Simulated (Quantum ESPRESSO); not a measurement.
Something may be wrong with this Quantum ESPRESSO 7.5 calculation of CrI2.

pw.in

```
&CONTROL
  calculation = 'scf'
  prefix = 'pwscf'
  outdir = './tmp'
  pseudo_dir = './pseudo'
  tprnfor = .true.
  disk_io = 'nowf'
/
&SYSTEM
  ibrav = 0
  nat = 3
  ntyp = 2
  ecutwfc = 36
  ecutrho = 216
  nbnd = 24
  occupations = 'smearing'
  smearing = 'gaussian'
  degauss = 0.00367493
  nosym = .true.
/
&ELECTRONS
  conv_thr = 7.5d-07
  electron_maxstep = 60
  mixing_beta = 0.002
  mixing_ndim = 1
/
ATOMIC_SPECIES
Cr    51.9961 Cr.GGA_PBE-JTH.UPF
I    126.9045 I.GGA_PBE-JTH.UPF
CELL_PARAMETERS angstrom
   0.0000000000    3.5951417000    3.5951417000
   3.5951417000    0.0000000000    3.5951417000
   3.5951417000    3.5951417000    0.0000000000
ATOMIC_POSITIONS crystal
Cr     0.0000000000    0.0000000000    0.0000000000
I      0.2500000000    0.2500000000    0.2500000000
I      0.7500000000    0.7500000000    0.7500000000
K_POINTS automatic
2 2 2 0 0 0
HUBBARD {ortho-atomic}
U Cr-3d 4.0
J0 Cr-3d 1.0
```

Potentials or basis: JTH 2.0 PBE.

Launch:

```sh
$ OMP_NUM_THREADS=1 pw.x -in pw.in > pw.out
```

pw.out:

```text
This program is part of the open-source Quantum ESPRESSO suite
     for quantum simulation of materials; please cite
         "P. Giannozzi et al., J. Phys.:Condens. Matter 21 395502 (2009);
         "P. Giannozzi et al., J. Phys.:Condens. Matter 29 465901 (2017);
         "P. Giannozzi et al., J. Chem. Phys. 152 154105 (2020);
     in publications or presentations arising from this work. More details at

     file Cr.GGA_PBE-JTH.UPF: wavefunction(s)  3S 4S 3P 0P 3D 0D renormalized
     file I.GGA_PBE-JTH.UPF: wavefunction(s)  0S 0P renormalized

     G-vector sticks info
     --------------------
     sticks:   dense  smooth     PW     G-vecs:    dense   smooth      PW
     Sum        1369     925    265                33487    18197    2837

     Using Slab Decomposition

     bravais-lattice index     =            0
     lattice parameter (alat)  =       9.6079  a.u.
     unit-cell volume          =     627.1546 (a.u.)^3
     number of atoms/cell      =            3
[... 115 lines left out ...]

     Starting wfcs are   34 randomized atomic wfcs

     Self-consistent Calculation

     iteration #  1     ecut=    36.00 Ry     beta= 0.00
     Davidson diagonalization with overlap
     ethr =  1.00E-02,  avg # of iterations =  6.4

     =================== HUBBARD OCCUPATIONS ===================
     ------------------------ ATOM    1 ------------------------
     Tr[ns(  1)] =   3.48048
     eigenvalues:
       0.150  0.167  0.212  0.547  0.665
     eigenvectors (columns):
       0.068  0.031  0.026 -0.215 -0.973
      -0.262 -0.878  0.393  0.061 -0.049
      -0.222  0.454  0.863  0.025  0.016
       0.016  0.053 -0.048  0.974 -0.214
       0.937 -0.141  0.314  0.022  0.064
     occupation matrix ns (before diag.):
       0.656  0.019 -0.009  0.024 -0.034
       0.019  0.175  0.015  0.027  0.008
      -0.009  0.015  0.200  0.006  0.016
       0.024  0.027  0.006  0.550  0.000
      -0.034  0.008  0.016  0.000  0.159

     Number of occupied Hubbard levels =    3.4805

     negative rho (up, down):  8.414E-03 0.000E+00

     total energy              =   -1005.80456193 Ry
     estimated scf accuracy    <       1.39384200 Ry
[... 529 lines left out ...]
     total energy              =   -1005.60100967 Ry
     estimated scf accuracy    <       0.00230471 Ry

     End of self-consistent calculation

     convergence NOT achieved after  60 iterations: stopping

=------------------------------------------------------------------------------=
   JOB DONE.
=------------------------------------------------------------------------------=
```

Task: Diagnose the run.

Result: The calculation stopped without meeting its thresholds. The input holds a flaw that was put in on purpose: mixing far too weak (mixing_beta = 0.002; mixing_ndim = 1).

Run time: the PBE+U single point behind this (3 atoms in its input) lasted 73 s of wall time on one thread of Arm Neoverse V2. The host was shared, so the time is rough.
